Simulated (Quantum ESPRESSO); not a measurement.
# KF (Carobbiite): from the cell to the phonon bands, part 2 of 5

Wanted: phonon bands, density of states and zone-centre response of KF (Carobbiite).

Quantum ESPRESSO 7.5; DFT LDA, scalar-relativistic, plane waves, PseudoDojo norm-conserving pseudopotentials.

So far. Step 2 (A first look): A gap of 5.8 eV opens on this mesh, so the crystal is taken as an insulator; the start stands at -3.6 GPa. Step 4 (Ground state): The cell stands at -0.0070 GPa, close enough for phonons.

**5. Phonons on a q mesh**

Linear response treats each wavevector in the unit cell, with no supercell; the 4×4×4 mesh fixes the range of the force constants to be had.

Contents of ph.in:

```
phonons
&INPUTPH
  prefix = 'x'
  outdir = './tmp'
  fildyn = 'x.dyn'
  tr2_ph = 1.0d-18
  epsil  = .true.
  ldisp  = .true.
  nq1    = 4
  nq2    = 4
  nq3    = 4
/
```

The run is started by

```bash
$ OMP_NUM_THREADS=1 mpirun -n 4 ph.x -nk 4 -in ph.in > ph.out
```

Numbers of over 12 decimals in the logs are rounded to 6 here.

Output:

```text
[banners, grids, parts of the stress and lines that vanish by symmetry left out]
[banner, memory and clock lines left out]
Program PHONON v.7.5

[...]
Exchange-correlation= PW
                           (   1   4   0   0   0   0   0)
[...]
(   8 q-points):
[...]
kinetic-energy cut-off    =      92.0000  Ry
     charge density cut-off    =     368.0000  Ry
     convergence threshold     =      1.0E-18
[...]
Exchange-correlation= PW
                           (   1   4   0   0   0   0   0)
[...]
q = (   0.0000000   0.0000000   0.0000000 )
     49 Sym.Ops. (with q -> -q+G )
     G cutoff =  885.7127  (  27581 G-vectors)     FFT grid: ( 45, 45, 45)
     number of k points=    29
[...]
Mode symmetry, O_h (m-3m)  point group:
[...]
Dielectric constant
[...]
End of electric fields calculation
          Dielectric constant in cartesian axis
          (       2.095339935       0.000000000       0.000000000 )
          (       0.000000000       2.095339935       0.000000000 )
          (       0.000000000      -0.000000000       2.095339935 )
          Effective charges (d Force / dE) in cartesian axis without acoustic sum rule applied (asr)
           atom    1  K     Mean Z*:        1.15083
      Ex  (        1.15083       -0.00000       -0.00000 )
      Ey  (        0.00000        1.15083        0.00000 )
      Ez  (       -0.00000        0.00000        1.15083 )
           atom    2  F     Mean Z*:       -1.15090
      Ex  (       -1.15090       -0.00000        0.00000 )
      Ey  (        0.00000       -1.15090        0.00000 )
      Ez  (       -0.00000        0.00000       -1.15090 )
          Effective charges Sum: Mean:       -0.00007
[...]
Effective charges (d Force / dE) in cartesian axis with asr applied:
           atom    1  K     Mean Z*:        1.15086
[...]
atom    2  F     Mean Z*:       -1.15086
[...]
Representation #   1 modes #   1   2   3
[...]
End of self-consistent calculation
     Convergence has been achieved
     Representation #   2 modes #   4   5   6
[...]
End of self-consistent calculation
     Convergence has been achieved
[...]
Dielectric constant in cartesian axis
          (       2.095339935       0.000000000       0.000000000 )
          (       0.000000000       2.095339935       0.000000000 )
          (       0.000000000      -0.000000000       2.095339935 )
          Effective charges (d Force / dE) in cartesian axis without acoustic sum rule applied (asr)
           atom    1  K     Mean Z*:        1.15083
      Ex  (        1.15083       -0.00000       -0.00000 )
      Ey  (        0.00000        1.15083        0.00000 )
      Ez  (       -0.00000        0.00000        1.15083 )
           atom    2  F     Mean Z*:       -1.15090
      Ex  (       -1.15090       -0.00000        0.00000 )
      Ey  (        0.00000       -1.15090        0.00000 )
      Ez  (       -0.00000        0.00000       -1.15090 )
          Effective charges Sum: Mean:       -0.00007
[...]
Effective charges (d Force / dE) in cartesian axis with asr applied:
           atom    1  K     Mean Z*:        1.15086
[...]
atom    2  F     Mean Z*:       -1.15086
[...]
Effective charges (d P / du) in cartesian axis
[...]
q = (    0.000000000   0.000000000   0.000000000 )
[...]
freq (    1) =      -0.098362 [THz] =      -3.281005 [cm-1]
     freq (    2) =      -0.098362 [THz] =      -3.281005 [cm-1]
     freq (    3) =      -0.098362 [THz] =      -3.281005 [cm-1]
     freq (    4) =       6.324828 [THz] =     210.973550 [cm-1]
     freq (    5) =       6.324828 [THz] =     210.973550 [cm-1]
     freq (    6) =       6.324828 [THz] =     210.973550 [cm-1]
[...]
Mode symmetry, O_h (m-3m)  point group:
     freq (   1-   3) =         -3.3  [cm-1]   --> T_1u G_15  G_4- I
     freq (   4-   6) =        211.0  [cm-1]   --> T_1u G_15  G_4- I
[...]
Mode symmetry, C_3v (3m)   point group:
[...]
Representation #   1 mode #   1
[...]
End of self-consistent calculation
     Convergence has been achieved
     Representation #   2 mode #   2
[...]
End of self-consistent calculation
     Convergence has been achieved
     Representation #   3 modes #   3   4
[...]
Convergence has been achieved
     Representation #   4 modes #   5   6
[...]
Convergence has been achieved
[...]
q = (   -0.250000000   0.250000000  -0.250000000 )
[...]
freq (    1) =       2.587769 [THz] =      86.318669 [cm-1]
     freq (    2) =       2.587769 [THz] =      86.318669 [cm-1]
     freq (    3) =       3.822203 [THz] =     127.494960 [cm-1]
     freq (    4) =       6.140977 [THz] =     204.840945 [cm-1]
     freq (    5) =       6.140977 [THz] =     204.840945 [cm-1]
     freq (    6) =       9.550951 [THz] =     318.585436 [cm-1]
[...]
Mode symmetry, C_3v (3m)   point group:
     freq (   1-   2) =         86.3  [cm-1]   --> E    L_3
     freq (   3-   3) =        127.5  [cm-1]   --> A_1  L_1
     freq (   4-   5) =        204.8  [cm-1]   --> E    L_3
     freq (   6-   6) =        318.6  [cm-1]   --> A_1  L_1
[...]
Mode symmetry, D_3d (-3m)  point group:
[...]
Representation #   1 mode #   1
[...]
Convergence has been achieved
     Representation #   2 modes #   2   3
[...]
Convergence has been achieved
     Representation #   3 mode #   4
[...]
Convergence has been achieved
     Representation #   4 modes #   5   6
[...]
Convergence has been achieved
[...]
q = (    0.500000000  -0.500000000   0.500000000 )
[...]
freq (    1) =       3.874784 [THz] =     129.248873 [cm-1]
     freq (    2) =       3.874784 [THz] =     129.248873 [cm-1]
[...]
Mode symmetry, D_3d (-3m)  point group:
     freq (   1-   2) =        129.2  [cm-1]   --> E_u  L_3'
     freq (   3-   4) =        193.8  [cm-1]   --> E_g  L_3
     freq (   5-   5) =        210.3  [cm-1]   --> A_2u L_2'
     freq (   6-   6) =        275.8  [cm-1]   --> A_1g L_1
[...]
Mode symmetry, C_4v (4mm)  point group:
[...]
Convergence has been achieved
[...]
Convergence has been achieved
[...]
Convergence has been achieved
[...]
Convergence has been achieved
[...]
q = (    0.000000000   0.500000000   0.000000000 )
[...]
Mode symmetry, C_4v (4mm)  point group:
     freq (   1-   2) =         62.8  [cm-1]   --> E    G_5 D_5
     freq (   3-   3) =        161.2  [cm-1]   --> A_1  G_1 D_1
     freq (   4-   5) =        215.1  [cm-1]   --> E    G_5 D_5
     freq (   6-   6) =        278.1  [cm-1]   --> A_1  G_1 D_1
[...]
Mode symmetry, C_s (m)     point group:
[...]
q = (    0.750000000  -0.250000000   0.750000000 )
[...]
Mode symmetry, C_s (m)     point group:
     freq (   1-   1) =        107.4  [cm-1]   --> A''
     freq (   2-   2) =        139.5  [cm-1]   --> A'
     freq (   3-   3) =        168.4  [cm-1]   --> A'
     freq (   4-   4) =        207.9  [cm-1]   --> A''
     freq (   5-   5) =        216.1  [cm-1]   --> A'
     freq (   6-   6) =        248.8  [cm-1]   --> A'
[...]
Mode symmetry, C_2v (mm2)  point group:
[...]
q = (    0.500000000   0.000000000   0.500000000 )
[...]
Mode symmetry, C_2v (mm2)  point group:
     freq (   1-   1) =        106.4  [cm-1]   --> B_2  D_4  S_4
     freq (   2-   2) =        129.2  [cm-1]   --> B_1  D_3  S_3
     freq (   3-   3) =        179.3  [cm-1]   --> A_1  D_1  S_1
     freq (   4-   4) =        193.0  [cm-1]   --> B_1  D_3  S_3
     freq (   5-   5) =        220.0  [cm-1]   --> B_2  D_4  S_4
     freq (   6-   6) =        268.3  [cm-1]   --> A_1  D_1  S_1
[...]
Mode symmetry, D_4h(4/mmm) point group:
[...]
Convergence has been achieved
[...]
Convergence has been achieved
[...]
Convergence has been achieved
[...]
Convergence has been achieved
[...]
q = (    0.000000000  -1.000000000   0.000000000 )
[...]
freq (    5) =       6.543013 [THz] =     218.251410 [cm-1]
     freq (    6) =       6.843043 [THz] =     228.259337 [cm-1]
[...]
Mode symmetry, D_4h(4/mmm) point group:
     freq (   1-   2) =         87.2  [cm-1]   --> E_u  X_5' M_5'
     freq (   3-   3) =        170.2  [cm-1]   --> A_2u X_4' M_4'
     freq (   4-   5) =        218.3  [cm-1]   --> E_u  X_5' M_5'
     freq (   6-   6) =        228.3  [cm-1]   --> A_2u X_4' M_4'
[...]
Mode symmetry, D_2d (-42m) point group:
[...]
Representation #   1 mode #   1
[...]
Convergence has been achieved
     Representation #   2 mode #   2
[...]
Convergence has been achieved
     Representation #   3 modes #   3   4
[...]
End of self-consistent calculation
     Convergence has been achieved
     Representation #   4 modes #   5   6
[...]
End of self-consistent calculation
     Convergence has been achieved
[...]
q = (   -0.500000000  -1.000000000   0.000000000 )
[...]
freq (    1) =       4.073127 [THz] =     135.864876 [cm-1]
     freq (    2) =       4.073127 [THz] =     135.864876 [cm-1]
     freq (    3) =       4.549558 [THz] =     151.756934 [cm-1]
     freq (    4) =       6.450284 [THz] =     215.158301 [cm-1]
     freq (    5) =       6.707104 [THz] =     223.724924 [cm-1]
     freq (    6) =       6.707104 [THz] =     223.724924 [cm-1]
[...]
Mode symmetry, D_2d (-42m) point group:
     freq (   1-   2) =        135.9  [cm-1]   --> E    X_5  W_3
     freq (   3-   3) =        151.8  [cm-1]   --> B_2  X_3  W_2
     freq (   4-   4) =        215.2  [cm-1]   --> A_1  X_1  W_1
     freq (   5-   6) =        223.7  [cm-1]   --> E    X_5  W_3
```

Elapsed: 36 min, on 4 MPI ranks of Arm Neoverse V2, shared host.

Read from the output:

```yaml
miss_of_the_charge_sum_rule: 7.00e-5 e
largest_acoustic_frequency_at_the_zone_centre_before_the_sum_rule: -3.28 cm⁻¹
highest_optical_zone_centre_mode_no_lo_to_term: 211.0 cm⁻¹
lowest_optical_zone_centre_mode: 211.0 cm⁻¹
mean_high_frequency_dielectric_constant: 2.095
largest_born_charge_in_size_third_of_the_trace: 1.151 e
lowest_mode_on_the_q_mesh_acoustic_ones_at_the_zone_centre_apart: 62.83 cm⁻¹
```

Frequencies (cm⁻¹) at each irreducible wavevector; negative means imaginary. Frequencies by wavevector:

| q (fractions) | star | mode 1 | mode 2 | mode 3 | mode 4 | mode 5 | mode 6 |
| --- | --- | --- | --- | --- | --- | --- | --- |
| 0 0 0 | 1 | -3.28 | -3.28 | -3.28 | 211 | 211 | 211 |
| 0 0 0.25 | 8 | 86.32 | 86.32 | 127.5 | 204.8 | 204.8 | 318.6 |
| 0 0 -0.5 | 4 | 129.2 | 129.2 | 193.8 | 193.8 | 210.3 | 275.8 |
| 0 0.25 0.25 | 6 | 62.83 | 62.83 | 161.2 | 215.1 | 215.1 | 278.1 |
| 0 0.25 -0.5 | 24 | 107.4 | 139.6 | 168.4 | 207.9 | 216.1 | 248.8 |
| 0 0.25 -0.25 | 12 | 106.4 | 129.2 | 179.3 | 193 | 220 | 268.3 |
| 0 -0.5 -0.5 | 3 | 87.2 | 87.2 | 170.2 | 218.2 | 218.2 | 228.3 |
| 0.25 -0.5 -0.25 | 6 | 135.9 | 135.9 | 151.8 | 215.2 | 223.7 | 223.7 |

Born charge (rows field, columns displacement), before the sum rule (e), principal values of the symmetric part by kind of site:

| atom | atoms with these values | low | middle | high | mean |
| --- | --- | --- | --- | --- | --- |
| K1 | 1 | 1.15 | 1.15 | 1.15 | 1.15 |
| F2 | 1 | -1.15 | -1.15 | -1.15 | -1.15 |

In full for F2:

```
-1.15  0.00  0.00
 0.00 -1.15  0.00
 0.00  0.00 -1.15
```

High-frequency dielectric tensor:

```
2.10 0.00 0.00
0.00 2.10 0.00
0.00 0.00 2.10
```

The acoustic modes at Γ come out as far as 3.3 cm⁻¹ from zero, where they should vanish, a small numerical error; the Born charges miss their sum rule by 7.0e-5 e, which is good.

**6. Fourier transform to real space**

The dynamical matrices of the mesh are Fourier-transformed to force constants in real space, after the long-range dipole part is taken out.

Contents of q2r.in:

```
&INPUT
  fildyn = 'x.dyn'
  zasr   = 'crystal'
  flfrc  = 'x.fc'
/
```

The run is started by

```bash
$ q2r.x < q2r.in > q2r.out
```

Output:

```text
[banners, grids, parts of the stress and lines that vanish by symmetry left out]
[banner, memory and clock lines left out]
Program Q2R v.7.5

  reading grid info from file x.dyn0

  reading force constants from file x.dyn1
 macroscopic fields = T
   2.09534   0.00000   0.00000
   0.00000   2.09534  -0.00000
[...]
na=            1
[...]
na=            2
[...]
0.00000  -1.15090   0.00000
  -0.00000   0.00000  -1.15090
  Norm of the difference between old and new effective charges:    9.07703e-05
  alpha Ewald:    2.406828
  nqs=            1
 q=   0.00000000  0.00000000  0.00000000
  reading force constants from file x.dyn2
  alpha Ewald:    2.406828
  nqs=            8
 q=  -0.25000000  0.25000000 -0.25000000
[...]
reading force constants from file x.dyn7
  alpha Ewald:    2.406828
  nqs=            3
[...]
reading force constants from file x.dyn8
  alpha Ewald:    2.406828
  nqs=            6
[...]
q=  -1.00000000 -0.50000000  0.00000000
 q=   0.00000000 -0.50000000 -1.00000000

      q-space grid ok, #points =   64

      fft-check success (sum of imaginary terms < 10^-12)
```

The job ended after 0.51 s (1 thread).

**7. Interpolated phonon bands**

From the force constants any wavevector is cheap; points of the mesh come back as solved, but for the sum rule and, in polar crystals, the LO-TO term at Γ; the rest is interpolation.

Contents of matdyn.in:

```
&INPUT
  asr              = 'crystal'
  flfrc            = 'x.fc'
  flfrq            = 'x.freq'
  flvec            = 'x.modes'
  q_in_band_form   = .true.
  q_in_cryst_coord = .true.
/
8
  0.0000000   0.0000000   0.0000000  12  ! GAMMA
  0.0000000   0.5000000   0.5000000  12  ! X
  0.0000000   0.6250000   0.3750000   1  ! U
 -0.3750000   0.3750000  -0.0000000  12  ! K
  0.0000000   0.0000000   0.0000000  12  ! GAMMA
 -0.0000000   0.5000000  -0.0000000  12  ! L
 -0.2500000   0.5000000   0.2500000  12  ! W
  0.0000000   0.5000000   0.5000000   1  ! X
```

The run is started by

```bash
$ matdyn.x -in matdyn.in > matdyn.out
```

Output:

```text
[banner, memory and clock lines left out]
Program MATDYN v.7.5

 mass for atomic type   1 not given; uses mass from file x.fc
 mass for atomic type   2 not given; uses mass from file x.fc
 Norm of the difference between old and new effective charges:    3.44e-17

 Norm of the difference between old and new force-constants:   6.3688e-06
```

It took 0.52 s on 1 thread.

This step gave:

* lowest frequency on the path: 0 cm⁻¹

Matdyn.x, sum rule crystal. Phonon branches along the path, in cm⁻¹:

| point | branch 1 | branch 2 | branch 3 | branch 4 | branch 5 | branch 6 |
| --- | --- | --- | --- | --- | --- | --- |
| Γ | 0 | 0 | 0 | 211 | 211 | 340 |
| halfway | 63 | 63 | 161 | 215 | 215 | 278 |
| X | 87 | 87 | 170 | 218 | 218 | 228 |
| halfway | 94 | 109 | 166 | 216 | 222 | 228 |
| U | 111 | 152 | 152 | 208 | 226 | 231 |
| jump to K | 111 | 152 | 152 | 208 | 226 | 231 |
| halfway | 79 | 112 | 151 | 196 | 218 | 298 |
| Γ | 0 | 0 | 0 | 211 | 211 | 340 |
| halfway | 86 | 86 | 128 | 205 | 205 | 319 |
| L | 129 | 129 | 194 | 194 | 210 | 276 |
| halfway | 127 | 137 | 180 | 202 | 216 | 252 |
| W | 136 | 136 | 152 | 215 | 224 | 224 |
| halfway | 104 | 121 | 161 | 218 | 220 | 227 |
| X | 87 | 87 | 170 | 218 | 218 | 228 |

The phonon branches as a text plot (rows in cm⁻¹):

```
    333 |***                       ********
    318 |   **                    *        **
    304 |                       **           **
    290 |     *                *               **
    276 |      *                                 ***
    262 |       *             *                     **
    248 |        *          **                        *
    234 |         **********                           ***   ****
    219 |   *************************                ************
    205 |***             ****    *************** ********
    191 |        **          ****               ******
    177 |       *  ***    *** *                *      *         *
    163 |      *      ***      *              *        ***   ***
    149 |                ***    *            *            ***
    134 |     *             ***  *          *    *********** *
    120 |    *          * **** *               **    **     *
    106 |              ***    * * *        *  *              **
     92 |   *       ****       * *        * **                 **
     78 |        ***            * **       *
     64 |  *   **                * **    **
     50 |    **                   *     **
     35 | * *                      **** *
     21 |  *                        ***
      7 |**                          ***
         Γ           X  U|K            Γ         L        W     X
```

All branches are real along the path.

**8. Density of states**

Sums over the zone need many more wavevectors than were solved, so the interpolation is sampled on a dense mesh.

Contents of matdyn.in:

```
&INPUT
  asr    = 'crystal'
  flfrc  = 'x.fc'
  dos    = .true.
  fldos  = 'x.dos'
  nk1    = 15
  nk2    = 15
  nk3    = 15
  deltaE = 1.0
/
```

The run is started by

```bash
$ matdyn.x -in matdyn.in > matdyn.out
```

Output:

```text
[banner, memory and clock lines left out]
Program MATDYN v.7.5

 mass for atomic type   1 not given; uses mass from file x.fc
 mass for atomic type   2 not given; uses mass from file x.fc
 Norm of the difference between old and new effective charges:    3.44e-17

 Norm of the difference between old and new force-constants:   6.3688e-06
```

The job ended after 2.8 s (1 thread).

Numbers from this step:

```
share of modes beyond 3i cm⁻¹ on the dense interpolated mesh : 0
zero-point energy per atom                                   : 33.13 meV
heat capacity at 300 K                                       : 23.34 J/(mol atoms K)
vibrational entropy at 300 K                                 : 31.37 J/(mol atoms K)
```

The phonon density of states has structure finer than the step of the table below, so its rows give means over 10 cm⁻¹, whole bins alone (the curve runs from 0 to 340 cm⁻¹). Peaks (cm⁻¹: height): total 126.0: 0.0516, 174.0: 0.0437, 216.0: 0.108, 228.0: 0.0267; F 216.0: 0.0742, 228.0: 0.0208; K 126.0: 0.0442, 174.0: 0.0327, 216.0: 0.0333.

Tetrahedra. The phonon density of states by wavenumber; means over each step; values in 1/cm⁻¹/cell:

| wavenumber (cm⁻¹) | total | F | K |
| --- | --- | --- | --- |
| 10 | 3.6e-5 | 1.3e-5 | 2.4e-5 |
| 20 | 2.9e-4 | 9.4e-5 | 2.0e-4 |
| 30 | 9.5e-4 | 3.0e-4 | 6.5e-4 |
| 40 | 0.00196 | 6.2e-4 | 0.00134 |
| 50 | 0.00336 | 0.00104 | 0.00231 |
| 60 | 0.00538 | 0.00165 | 0.00373 |
| 70 | 0.00819 | 0.00246 | 0.00573 |
| 80 | 0.0121 | 0.00356 | 0.00853 |
| 90 | 0.0194 | 0.00561 | 0.0138 |
| 100 | 0.0238 | 0.00639 | 0.0174 |
| 110 | 0.0278 | 0.00652 | 0.0213 |
| 120 | 0.0381 | 0.00688 | 0.0312 |
| 130 | 0.0394 | 0.00438 | 0.0350 |
| 140 | 0.0286 | 0.00439 | 0.0242 |
| 150 | 0.00655 | 0.00140 | 0.00515 |
| 160 | 0.0177 | 0.00403 | 0.0137 |
| 170 | 0.0326 | 0.00811 | 0.0245 |
| 180 | 0.0258 | 0.00667 | 0.0191 |
| 190 | 0.0101 | 0.00583 | 0.00428 |
| 200 | 0.0473 | 0.0396 | 0.00775 |
| 210 | 0.0792 | 0.0561 | 0.0231 |
| 220 | 0.0698 | 0.0479 | 0.0218 |
| 230 | 0.0195 | 0.0159 | 0.00350 |
| 240 | 0.0148 | 0.0136 | 0.00123 |
| 250 | 0.0127 | 0.0118 | 9.5e-4 |
| 260 | 0.0118 | 0.0107 | 0.00109 |
| 270 | 0.0112 | 0.00990 | 0.00132 |
| 280 | 0.00910 | 0.00761 | 0.00149 |
| 290 | 0.00682 | 0.00534 | 0.00147 |
| 300 | 0.00551 | 0.00413 | 0.00138 |
| 310 | 0.00448 | 0.00324 | 0.00123 |
| 320 | 0.00346 | 0.00244 | 0.00102 |
| 330 | 0.00228 | 0.00157 | 7.1e-4 |

Harmonic thermodynamic functions per atom, summed over the density of states scaled to three modes an atom; melting is ignored. Thermodynamic functions:

| T (K) | F_vib (meV/atom) | S (J/mol-atom/K) | C_V (J/mol-atom/K) |
| --- | --- | --- | --- |
| 0 | 33.13 | 0 | 0 |
| 50 | 32.82 | 2.251 | 5.652 |
| 100 | 29.91 | 9.289 | 14.9 |
| 200 | 13.2 | 22.23 | 21.57 |
| 300 | -14.84 | 31.37 | 23.34 |
| 400 | -51.04 | 38.19 | 24.02 |
| 500 | -93.52 | 43.59 | 24.35 |
| 600 | -141.1 | 48.05 | 24.53 |
| 700 | -192.9 | 51.84 | 24.64 |
| 800 | -248.4 | 55.13 | 24.71 |
| 900 | -307.1 | 58.05 | 24.76 |
| 1000 | -368.6 | 60.66 | 24.79 |

At 300 K the heat capacity has reached 94 % of the Dulong-Petit value.

(Continued in part 3 of 5.)

[Host names and launcher messages were left out of these logs when they were recorded.]

[Logs are printed without paths, hosts, clocks, repeated set-up lines and the standing remarks that a program may print on its own settings, such as how far it seeks lower states.]

[Hosts, paths, dates, database ids (printed as entryN), source tags and the programs' standing remarks are cut or masked in the printed files.]
